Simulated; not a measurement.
**Sr$_{2}$CoMoO$_{6}$: settings compared**

Launch command:

```bash
dft run input.yaml --threads 1 --pin off --max-ram 2560MiB --backend cpu --events-out ev --progress --plain --runs-dir out
```

The input file (plane waves):

```yaml
crystal:
  lattice:
    - [0.0, 3.944047, 3.944047]
    - [3.944047, 0.0, 3.944047]
    - [3.944047, 3.944047, 0.0]
  atoms:
    - { symbol: O, position: [0.7386, 0.2614, 0.2614] }
    - { symbol: O, position: [0.2614, 0.7386, 0.2614] }
    - { symbol: O, position: [0.2614, 0.7386, 0.7386] }
    - { symbol: O, position: [0.7386, 0.2614, 0.7386] }
    - { symbol: O, position: [0.2614, 0.2614, 0.7386] }
    - { symbol: O, position: [0.7386, 0.7386, 0.2614] }
    - { symbol: Sr, position: [0.25, 0.25, 0.25] }
    - { symbol: Sr, position: [0.75, 0.75, 0.75] }
    - { symbol: Mo, position: [0.5, 0.5, 0.5] }
    - { symbol: Co, position: [0.0, 0.0, 0.0] }
  symmetry: { tolerance: 0.0003 }
kpoints:
  mp_grid: { grid: [4, 4, 4], shift: [0, 0, 0] }
magnetization:
  spin_polarized: false
scf:
  occupations: { method: fermi_dirac }
hamiltonian:
  pseudopotentials: { kind: paw }
  xc: pbe
basis:
  ecutwfc: 420
output:
  forces: true
  stress: true
  eigenvalues: true
```

Origin of the cell: a known structure type with other elements, at an estimated volume, so it need not be a known compound.

The smearing width isn't typed, so it takes its default of 0.1 eV.

Output of this run (shortened):

```
SCF iter   1: F=—  HF=-20581.862144 eV  Δρ=2.21e-3  dr2=2.94e-3  defer=8
SCF iter   2: F=—  HF=-20581.865070 eV  Δρ=1.30e-3  dr2=1.54e-3  defer=9
SCF iter   3: F=—  HF=-20581.865245 eV  Δρ=3.92e-4  dr2=1.47e-4  defer=9
SCF iter   4: F=—  HF=-20581.865217 eV  Δρ=1.21e-4  dr2=3.71e-5  defer=9
SCF iter   5: F=—  HF=-20581.865147 eV  Δρ=5.68e-5  dr2=6.78e-6  defer=9
SCF iter   6: F=—  HF=-20581.865146 eV  Δρ=3.47e-5  dr2=2.03e-6  defer=9
SCF iter   7: F=—  HF=-20581.865145 eV  Δρ=1.59e-5  dr2=4.56e-7  defer=9
SCF iter   8: F=-20581.865145 eV  HF=-20581.865145 eV  Δρ=4.77e-6  dr2=4.27e-8
SCF 1 converged in 8 iterations: F = -20581.865145 eV  dr2 = 4.27e-8
SCF converged after 8 iterations
Free energy (F): -20581.865145 eV
Harris-Foulkes:  -20581.865145 eV  (|F-HF|=3.49e-8)
Internal energy: -20581.730870 eV  (E = F + TS)
E sigma→0 (E₀):  -20581.798007 eV
Entropy (-TS):   -0.134276 eV (-13.428 meV/atom)
Fermi energy:    12.199406 eV
--- Per-component energies (eV) ---
  E_band       = -587.917504
  E_kinetic    = 2432.372534
  E_local      = -8204.515328  (includes V_loc(G=0)·N_el)
  E_nonlocal   = 1291.319283
  E_hartree    = 3071.052122
  E_xc         = -1132.565674
  E_vxc        = -1324.188824  (∫ρ·V_xc dr)
  E_paw        = -11052.587275  (= ΣΔE_a)
  E_vpaw       = -925.041508  (= ΣTr[D̂ρ^β])
  E_aug_tail   = 0.014748  (compensation charges beyond the density's cutoff)
  E_ewald      = -6986.821279
  E_smearing   = -0.134276  (= −TS)
  Σ components = -20581.865145   (vs F -20581.865145, Δ=0.00e0)
--- Forces (eV/Å), atoms counted from 1 ---
  atom   1  O     -2.113128     0.000000     0.000000
  atom   2  O      0.000000    -2.113128    -0.000000
  atom   3  O      2.113128    -0.000000     0.000000
[… 2 lines left out …]
  atom   6  O     -0.000000    -0.000000     2.113128
  atom   7  Sr     0.000000     0.000000    -0.000000
  atom   8  Sr     0.000000    -0.000000    -0.000000
  atom   9  Mo     0.000000    -0.000000    -0.000000
  atom  10  Co    -0.000000     0.000000     0.000000
  max |Σ_I F_I| component: 2.22e-15 eV/Å
--- Stress (GPa, compression-positive) ---
        2.887367       0.000000      -0.000000
        0.000000       2.887367       0.000000
        0.000000       0.000000       2.887367
  P = ⅓ Tr σ = 2.8874 GPa (28.874 kbar)
```

The same input was run again with these changes:

1. `scf.occupations.method` fermi_dirac → cold; `scf.occupations.width` default → 0.1; `basis.ecutrho_ratio` default → 9; `scf.initial_density.chi_scale` default → 0.1
2. `scf.occupations.width` default → 0.2
3. `basis.xc_grid` default → 2; `scf.mixing.preconditioner` default → kerker_dos
4. `magnetization` { spin_polarized: false } → { spin_polarized: true } (starts: small); `hamiltonian.hubbard` default → { sites: [{ species: Co, l: d, u_eff: 5.0 }], double_counting: amf }; `scf.occupations.method` fermi_dirac → tetrahedron_uncorrected; typed moments: O1 0.2, O2 0.2, O3 0.2, O4 0.2, O5 0.2, O6 0.2, Sr7 0.2, Sr8 0.2, Mo9 0.2, Co10 0.2

```
 run        end  SCF iterations  P (GPa)  max force component (eV/Å)  gap on mesh (eV)  moment (μB)  ΔE(σ→0) (meV/atom)
base  converged               8     2.89                       2.113                 –            –                   0
   1  converged              11     2.87                       2.120                 –            –                1.79
   2  converged               8     3.19                       2.113                 –            –               -1.04
   3  converged              10     2.89                       2.113                 –            –                0.00
   4  converged              80     7.00                       1.509              1.34         1.00                   –
```

Energies are compared only where functional, datasets, charge and starting cell are the same.

Not properties of the system: run 2 (too coarse or loose: `scf.occupations.width` = 0.2).

Caveats of the base run: no spin polarisation, so a magnetic state may lie lower; the k mesh is coarse if the cell is a metal.

Run 2: wide smearing.
Run 4: one start, so the magnetic state may not be the lowest.

Time of the base run: 3.3 s on 1 thread of Arm Neoverse V2, with other jobs on the host, peak memory 0.41 GiB, from the program's own first density.
